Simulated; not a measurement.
Theory: DFT PBE, scalar-relativistic, plane waves, PAW. Settings: cutoff 420 eV, Γ-centred meshes spaced at most about 0.3 Å⁻¹, and about 0.25 Å⁻¹ or finer for metals (2π included), Gaussian smearing. No spin polarisation.

These are static total energies at zero pressure.

Two forms of BaY₂Si₂ were relaxed alike.

A.

```
CELL_PARAMETERS angstrom
4.86280 0.00000 0.00000
-2.43140 4.21131 0.00000
0.00000 0.00000 8.14604
ATOMIC_POSITIONS crystal
Ba 0.00000 0.00000 0.00000
Y 0.66667 0.33333 0.36442
Y 0.33333 0.66667 0.63558
Si 0.66667 0.33333 0.72843
Si 0.33333 0.66667 0.27157
```

B.

```
CELL_PARAMETERS angstrom
4.02366 0.00000 0.00000
-2.01183 3.48459 0.00000
0.00000 0.00000 11.12747
ATOMIC_POSITIONS crystal
Ba 0.00000 0.00000 0.00000
Y 0.00000 0.00000 0.33290
Y 0.00000 0.00000 0.66710
Si 0.33333 0.66667 0.50000
Si 0.66667 0.33333 0.50000
```

**Question.** Which would you expect to be lower, and how large is the difference?

**Answer.** A is lower, by 167 meV/atom. A has space group P-3m1 (No. 164), 33.4 Å³/atom and a gap of 0.21 eV on its mesh; B has space group P6/mmm (No. 191), 31.2 Å³/atom and no gap. Counting Si atoms around Ba and Y (those within 1.25 times the shortest such distance or 1.15 times the sum of covalent radii, 1.27 where that leaves under three; a plus sign parts nearer from farther groups; the shortest distance is added where it exceeds 1.18 times the sum of covalent radii), A has Ba 6, Y 4 and B has Ba 12+12 from 6.0 Å, Y 6. B holds Si–Si nets (shortest 2.32 Å); in A the shortest Si–Si distance is 4.66 Å. The lower one is the more open, so pressure narrows the difference. Both come from invented guesses. Shaken at random and relaxed again, A came back. The lowest form computed isn't among them: it has the ThCr2Si2 type, space group I4/mmm (No. 139), 28.7 Å³/atom and lies 27 meV/atom below the best shown.

Kohn–Sham gaps at this level usually fall short of measured ones. Cells without such a test can be saddle points. Some candidate types were left out of the draw beforehand, so a known form may be missing.
